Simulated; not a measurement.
LiTiSe2: input and output

input.yaml

```yaml
crystal:
  lattice:
    - [3.519441, 0.0, 0.0]
    - [-1.759721, 3.04793, 0.0]
    - [0.0, 0.0, 6.390759]
  atoms:
    - { symbol: Se, position: [0.3333, 0.6667, 0.235] }
    - { symbol: Se, position: [0.6667, 0.3333, 0.765] }
    - { symbol: Li, position: [0.0, 0.0, 0.5] }
    - { symbol: Ti, position: [0.0, 0.0, 0.0] }
  symmetry: { tolerance: 0.0003 }
kpoints:
  mp_grid: { grid: [11, 11, 6], shift: [0, 0, 0] }
magnetization:
  spin_polarized: false
scf:
  occupations: { method: fermi_dirac }
  lower_state_search: "off"
  max_iter: 200
hamiltonian:
  pseudopotentials: { kind: paw }
  xc: pbe
basis:
  ecutwfc: 420
  fft_grid_basis: typed
output:
  forces: true
  stress: true
  eigenvalues: true
  bader: true
  populations: true
  elf: true
  write_potential: true
  volumetric_format: npy
  dos:
    e_range: [-12, 8]
    de: 0.05
    projected: { site_lists: { Li: [Li], Se: [Se], Ti: [Ti] } }
checkpoint:
  read: saved_state
```

The run starts from an earlier solution of this cell. 

Excerpt of what it printed:

```
Warning: the atoms were moved onto the symmetric positions of the space group found under crystal.symmetry.tolerance 3.0e-4 (fractional; no operation is sought that the atoms, as they stand in a round, miss by more than twice it, and no atom is moved by as much as it), and the run uses the moved positions.
Pseudopotentials: kind: paw
Pseudopotential: Se, paw, valence charge 16, recommended cutoff 420 eV (normal), Se.paw
Pseudopotential: Li, paw, valence charge 3, recommended cutoff 420 eV (normal), Li.paw
Pseudopotential: Ti, paw, valence charge 12, recommended cutoff 420 eV (normal), Ti.paw
Functional definition: PBE
  exchange = pbe_x(kappa = kappa, mu = beta*pi^2/3)
  correlation = pbe_c(beta = beta)
Crystal: 4 atoms, lattice volume = 68.554 Å³
Basis set: ecut = 420 eV, 1335 PW (Γ), exchange–correlation on 48×48×90 points (8 copies of the dense FFT grid, shifted against one another)
Bands: 29, of which v1, the nominal top of the filled ones, is band 24 counted from 1 (23 counted from 0)
Symmetry: 12 space group operations
Space group: P-3m1 (ITA 164), of the structure as read, at distance tolerance 1.2e-3 Å
k-points: 84 of 726
Initial density: read from a saved state, or passed on in memory by an earlier SCF of this step, an earlier step, the calling program or the single point that the run made first
Functional: x = pbe(κ = 0.804, μ = 0.2195), c = pbe(β = 0.0667)
SCF iter   1: F=—  Δρ=6.42e-4  dr2=2.86e-4
SCF iter   2: F=—  Δρ=3.51e-4  dr2=8.93e-5
SCF iter   3: F=—  Δρ=6.90e-5  dr2=4.35e-6
SCF iter   4: F=—  Δρ=2.90e-5  dr2=7.39e-7
SCF iter   5: F=—  Δρ=1.10e-5  dr2=1.23e-7
SCF iter   6: F=-13647.3409 eV  Δρ=3.70e-6  dr2=1.18e-8
Free energy (F): -13647.3409 eV
Harris-Foulkes:  -13647.3409 eV  (|F-HF|=2.07e-9)
Internal energy: -13647.2723 eV  (E = F + TS)
E sigma→0 (E₀):  -13647.3066 eV
Entropy (-TS):   -0.0686 eV (-17.143 meV/atom)
Fermi energy:    11.0240 eV
--- Per-component energies (eV) ---
  E_band       = -953.6290
  E_kinetic    = 538.8857
  E_local      = -5932.2756  (includes V_loc(G=0)·N_el)
  E_nonlocal   = -1217.9637
  E_hartree    = 2869.6076
  E_xc         = -320.9325
  E_vxc        = -338.0023  (∫ρ·V_xc dr)
  E_paw        = -4890.2169  (= ΣΔE_a)
  E_vpaw       = 256.5147  (= ΣTr[D̂ρ^β])
  E_aug_tail   = -0.0011  (compensation charges beyond the density's cutoff)
  E_ewald      = -4694.3758
  E_smearing   = -0.0686  (= −TS)
--- Forces (eV/Å), atoms counted from 1 ---
  atom   1  Se     0.0000     0.0000     0.8701
  atom   2  Se     0.0000     0.0000    -0.8701
  atom   3  Li     0.0000     0.0000     0.0000
  atom   4  Ti     0.0000     0.0000     0.0000
--- Stress (GPa, compression-positive) ---
        7.6179       0.0000       0.0000
        0.0000       7.6179       0.0000
        0.0000       0.0000       7.9293
  P = ⅓ Tr σ = 7.7217 GPa (77.217 kbar)
--- Löwdin populations: 4 sites ---
  site symbol       q [e]
     0     Se     16.5124
     1     Se     16.5124
     2     Li      2.3601
     3     Ti     11.4065
  spilling = 0.0044 (of n_electrons = 47.0000)
--- Bader charges: 4 sites ---
  site symbol  charge [e]  shift [e]
     0     Se     -1.1741     0.0002
     1     Se     -1.1742     0.0002
     2     Li      0.8695     0.0008
     3     Ti      1.4788     0.0003
```

Origin: a known structure type with other elements, at an estimated volume, so it need not be a known compound. Caveats: many states at the Fermi level without spin polarisation, so a magnetic state may lie lower.

Time and hardware: the run behind this (4 atoms in its input) took 31 s (wall time) on one thread (processor not recorded). The program was a development build.
